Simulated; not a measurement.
Run, RhO2

input.yaml

```yaml
crystal:
  lattice:
    - [2.354852, 2.354852, 4.709704]
    - [4.709704, 2.354852, 2.354852]
    - [2.354852, 4.709704, 2.354852]
  atoms:
    - { symbol: Rh, position: [0.0, 0.0, 0.0], spin: 1, spin_axis: [0.40825, 0.8165, 0.40825] }
    - { symbol: Rh, position: [0.5, 0.5, 0.5], spin: -1, spin_axis: [0.40825, 0.8165, 0.40825] }
    - { symbol: O, position: [0.125, 0.125, 0.125] }
    - { symbol: O, position: [0.625, 0.625, 0.625] }
    - { symbol: O, position: [0.375, 0.375, 0.375] }
    - { symbol: O, position: [0.875, 0.875, 0.875] }
  symmetry: { tolerance: 0.0003 }
kpoints:
  mp_grid: { grid: [6, 6, 6], shift: [0, 0, 0] }
  band_path:
    path:
      - [0.0, 0.0, 0.0]
      - [0.5, 0.5, 1.0]
      - [0.875, 0.875, 1.25]
      - [0.75, 1.125, 1.125]
      - [0.0, 0.0, 0.0]
      - [1.0, 1.0, 1.0]
      - [0.75, 1.0, 1.25]
      - [0.5, 0.5, 1.0]
    npoints: 10
magnetization:
  noncollinear: true
  spin_orbit: true
scf:
  occupations: { method: fermi_dirac }
  lower_state_search: "off"
  max_iter: 200
hamiltonian:
  pseudopotentials: { kind: paw_fr }
  xc: r2scan
basis:
  ecutwfc: 500
  fft_grid_basis: typed
output:
  forces: true
  stress: true
  eigenvalues: true
  bader: true
  populations: true
  elf: true
  write_potential: true
  volumetric_format: npy
  dos:
    e_range: [-12, 8]
    de: 0.05
    projected: { site_lists: { O: [O], Rh: [Rh] } }
    method: { smearing: { sigma: 0.1, scheme: gaussian } }
checkpoint:
  read: saved_state
```

Run as

```sh
dft run input.yaml --threads 2 --pin off --max-ram 5120MiB --backend cpu --events-out ev --progress --plain --runs-dir out
```

The saved state is an earlier solution for the same cell, perhaps on another mesh. The state carries no moments; the state need not be the lowest.

Output (shortened):

```
Pseudopotentials: kind: paw_fr
Pseudopotential: Rh, paw_fr, valence charge 17, recommended cutoff 500 eV (meta_gga), Rh.paw#standard-fr
Pseudopotential: O, paw_fr, valence charge 6, recommended cutoff 500 eV (meta_gga), O.paw#standard-fr
Functional definition: r2SCAN
  exchange = r2scan_x(k0 = k0, k1 = k1, a1 = a1)
  correlation = r2scan_c
Crystal: 6 atoms, lattice volume = 52.234 Å³
Basis set: ecut = 500 eV, 1297 PW (Γ), exchange–correlation on 180×180×180 points (64 copies of the dense FFT grid, shifted against one another)
Bands: 70, of which v1, the nominal top of the filled ones, is band 58 counted from 1 (57 counted from 0)
Symmetry: 4 space group operations + 4 with time reversal
Magnetic group: BNS 15.90 (UNI 97), of the structure as read, at distance tolerance 1.1e-3 Å
k-points: 68 of 216
Initial density: read from a saved state, or passed on in memory by an earlier SCF of this step, an earlier step, the calling program or the single point that the run made first
Starting moments: Σ|m| = 2 μB on 2 of 6 sites; this step starts from the density that it was given
Functional: x = r2scan, c = r2scan; τ floored in thin density (d = 2e-4 eV/Å³)
SCF iter   1: F=-15083.7908 eV  Δρ=4.30e-2  dr2=5.84e-2  dr2_τ=1.72e-2  dr2_m=4.32e-3  |M|=5.19e-19 ∫|m|=1.10e-2 μB
SCF iter   2: F=-15083.8055 eV  Δρ=3.06e-2  dr2=2.93e-2  dr2_τ=7.27e-1  dr2_m=8.09e-6  |M|=7.96e-20 ∫|m|=2.88e-3 μB  κ⁻¹=1.0e0(r=1)
SCF iter   3: F=-15083.8156 eV  Δρ=6.89e-3  dr2=1.59e-3  dr2_τ=1.14e-3  dr2_m=4.46e-7  |M|=1.44e-19 ∫|m|=1.51e-3 μB  κ⁻¹=8.2e-2(r=2)
SCF iter   4: F=-15083.8164 eV  Δρ=9.63e-4  dr2=6.84e-5  dr2_τ=1.36e-5  dr2_m=1.34e-7  |M|=5.97e-20 ∫|m|=9.61e-4 μB  κ⁻¹=1.1e-3(r=3)
SCF iter   5: F=-15083.8164 eV  Δρ=4.39e-4  dr2=1.79e-5  dr2_τ=2.76e-6  dr2_m=4.29e-8  |M|=6.92e-20 ∫|m|=6.86e-4 μB  κ⁻¹=1.7e-4(r=4)
SCF iter   6: F=-15083.8164 eV  Δρ=9.39e-5  dr2=2.32e-6  dr2_τ=5.23e-8  dr2_m=1.57e-8  |M|=1.62e-20 ∫|m|=5.30e-4 μB
SCF iter   7: F=-15083.8164 eV  Δρ=6.59e-5  dr2=1.09e-6  dr2_τ=2.54e-8  dr2_m=1.47e-8  |M|=1.92e-20 ∫|m|=4.74e-4 μB  κ⁻¹=1.0e0(r=1)
SCF iter   8: F=-15083.8164 eV  Δρ=3.65e-5  dr2=4.54e-7  dr2_τ=8.64e-9  dr2_m=1.16e-8  |M|=3.60e-20 ∫|m|=3.87e-4 μB  κ⁻¹=5.7e-2(r=2)
SCF iter   9: F=-15083.8164 eV  Δρ=1.15e-5  dr2=5.78e-8  dr2_τ=6.32e-10  dr2_m=6.11e-9  |M|=7.48e-22 ∫|m|=2.35e-4 μB  κ⁻¹=7.9e-3(r=3)
SCF iter  10: F=-15083.8164 eV  Δρ=9.34e-6  dr2=2.04e-8  dr2_τ=3.86e-10  dr2_m=3.55e-9  |M|=1.19e-20 ∫|m|=1.78e-4 μB  κ⁻¹=4.5e-3(r=4)
SCF iter  11: F=-15083.8164 eV  Δρ=2.22e-6  dr2=1.13e-9  dr2_τ=5.65e-11  dr2_m=8.03e-10  |M|=8.71e-21 ∫|m|=1.04e-4 μB  κ⁻¹=6.8e-5(r=5)
SCF iter  12: F=-15083.8164 eV  Δρ=1.60e-6  dr2=3.56e-10  dr2_τ=1.83e-11  dr2_m=4.59e-10  |M|=1.64e-21 ∫|m|=7.86e-5 μB  κ⁻¹=4.2e-5(r=6)
SCF iter  13: F=-15083.8164 eV  Δρ=8.90e-7  dr2=7.09e-11  dr2_τ=3.98e-12  dr2_m=1.43e-10  |M|=8.19e-21 ∫|m|=4.34e-5 μB  κ⁻¹=1.3e-5(r=7)
SCF iter  14: F=-15083.8164 eV  Δρ=4.79e-7  dr2=1.58e-11  dr2_τ=2.01e-12  dr2_m=4.20e-11  |M|=1.93e-21 ∫|m|=2.43e-5 μB
Magnetization: |M| = 0.0000 μB,  M = (+0.0000, +0.0000, +0.0000) μB
Absolute magnetization: 0.0000 μB (∫|m|, with the PAW one-centre terms)
  site 0: m = (+0.0000, +0.0000, +0.0000) μB, |m| = 0.0000 μB  (R = 0.84 Å)
  site 1: m = ( 0.0000,  0.0000,  0.0000) μB, |m| = 0.0000 μB  (R = 0.84 Å)
  site 2: m = ( 0.0000,  0.0000,  0.0000) μB, |m| = 0.0000 μB  (R = 0.84 Å)
  site 3: m = (+0.0000, +0.0000, +0.0000) μB, |m| = 0.0000 μB  (R = 0.84 Å)
  site 4: m = (+0.0000, +0.0000, +0.0000) μB, |m| = 0.0000 μB  (R = 0.84 Å)
  site 5: m = ( 0.0000,  0.0000,  0.0000) μB, |m| = 0.0000 μB  (R = 0.84 Å)
Free energy (F): -15083.8164 eV
Harris-Foulkes:  -15083.8164 eV  (|F-HF|=6.55e-11)
Internal energy: -15083.7303 eV  (E = F + TS)
E sigma→0 (E₀):  -15083.7734 eV
Entropy (-TS):   -0.0861 eV (-14.347 meV/atom)
Fermi energy:    17.1033 eV
--- Per-component energies (eV) ---
  E_band       = -282.9657
  E_kinetic    = 1856.3492
  E_local      = -4593.1049  (includes V_loc(G=0)·N_el)
  E_nonlocal   = 898.8901
  E_hartree    = 1613.8122
  E_xc         = -727.7435
  E_vxc        = -1049.0719  (∫ρ·V_xc dr)
  E_paw        = -7830.3387  (= ΣΔE_a)
  E_vpaw       = -691.0578  (= ΣTr[D̂ρ^β])
  E_aug_tail   = 0.0063  (compensation charges beyond the density's cutoff)
  E_vtau       = 67.3987  (kinetic-family band-sum trace: ∫τ·v_τ [+ j·A + Jᵃ·Aᵃ] dr)
  E_ewald      = -6300.7326
  E_core_change = -0.8685  (= ΣΔE_core)
  E_smearing   = -0.0861  (= −TS)
--- Forces (eV/Å), atoms counted from 1 ---
  atom   1  Rh     0.0000     0.0000     0.0000
  atom   2  Rh     0.0000     0.0000     0.0000
  atom   3  O     -0.0052    -0.0052    -0.0052
  atom   4  O     -0.0052    -0.0052    -0.0052
  atom   5  O      0.0052     0.0052     0.0052
  atom   6  O      0.0052     0.0052     0.0052
--- Stress (GPa, compression-positive) ---
       35.2231      -0.3563      -0.3563
       -0.3563      35.2231      -0.3563
       -0.3563      -0.3563      35.2231
  P = ⅓ Tr σ = 35.2231 GPa (352.231 kbar)
--- Löwdin populations: 6 sites ---
  site symbol       q [e]
     0     Rh     15.6843
     1     Rh     15.6843
     2      O      6.6044
     3      O      6.6044
     4      O      6.6044
     5      O      6.6044
  spilling = 0.0037 (of n_electrons = 58.0000)
--- Bader charges: 6 sites ---
  site symbol  charge [e]  shift [e]  m_x [muB]  m_y [muB]  m_z [muB]
     0     Rh      1.6117     0.0019     0.0000     0.0000     0.0000
     1     Rh      1.6117     0.0019     0.0000     0.0000     0.0000
     2      O     -0.8058     0.0010     0.0000     0.0000     0.0000
     3      O     -0.8058     0.0010     0.0000     0.0000     0.0000
     4      O     -0.8058     0.0010     0.0000     0.0000     0.0000
     5      O     -0.8058     0.0010     0.0000     0.0000     0.0000
```

Origin: a known structure type with other elements, at an estimated volume, so it need not be a known compound. Caveats: the k mesh is coarse if the cell is a metal; atoms or cell far from equilibrium.

It took 4.8 min on 2 threads of Arm Neoverse V1, on a shared host, peak memory 1.3 GiB, starting from a saved density.
